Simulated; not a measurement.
A trial structure of Ta₂Si₃ was built thus: random cell by space group and Wyckoff sites (P4/mmm, No. 123). The dimensions are guesses.

```
Ta Si
1.0
     4.34820    0.00000    0.00000
     0.00000    4.34820    0.00000
     0.00000    0.00000    4.42335
Ta Si
2 3
Direct
  0.00000 0.50000 0.50000
  0.50000 0.00000 0.50000
  0.50000 0.50000 0.00000
  0.50000 0.50000 0.50000
  0.00000 0.00000 0.00000
```

All numbers below come from DFT PBE, scalar-relativistic, plane waves, PAW. Cutoff 420 eV, Gaussian smearing, Γ-centred meshes. Cell and atoms relax first on a coarse mesh and then on a finer one. In between, the cell is made exact in the group found at 0.06 Å. In metals the finer mesh still leaves noise of several meV/atom or more. The steps can't lower the symmetry of their start. No spin polarisation.

A guess keeps its type if space group and coordination stay and the shape of the cell changes little (axis ratios within about 15 %, angles within 6°); the volume may change.

Question: Does it keep its structure type, or change into something else?

Answer: It keeps its type. The symmetry stays P4/mmm (No. 123). The volume per atom grows by 13.4 %, from 16.7 to 19.0 Å³. The shortest distance goes from 2.17 Å (Ta–Si) to 2.11 Å (Si–Si). The ratio c/a of the conventional cell changes by a factor of 0.88. Counting neighbours within 15 % of an atom's shortest distance, the start has Si 2/6/12, Ta 2 and the end Si 2/6/12, Ta 2.

Formation energies are uncorrected and refer to the elements' standard structures at the same level.

Question: At what energy does it end?

Answer: +1.04 eV/atom. A positive value: parting into the elements would lower its energy.

The last run used an 8×8×10 mesh (in the run's order of axes) for its 5-atom cell and Gaussian smearing of 0.10 eV. These runs have no spin–orbit coupling, which can matter for Ta. A structure relaxed within its symmetry needn't be a true minimum. Another cell of Ta2Si3 relaxed alike, in C2/m, lies 1.28 eV/atom lower, so this cell isn't the stable form at this level.

In counts of neighbours, a slash parts the counts of unlike sites.

Wall times with 5 atoms in the input, where recorded: PBE single point, 2.1 s; PBE cell relaxation (3 runs), 13 s to 2.3 min each. They ran on one thread of Arm Neoverse V2. Launch command: `dft run input.yaml --threads 1 --pin off --max-ram 2560MiB --backend cpu --events-out ev --progress --plain --runs-dir out`. Each time covers all that its run computed. The hosts were shared with other jobs. The program was a development build.
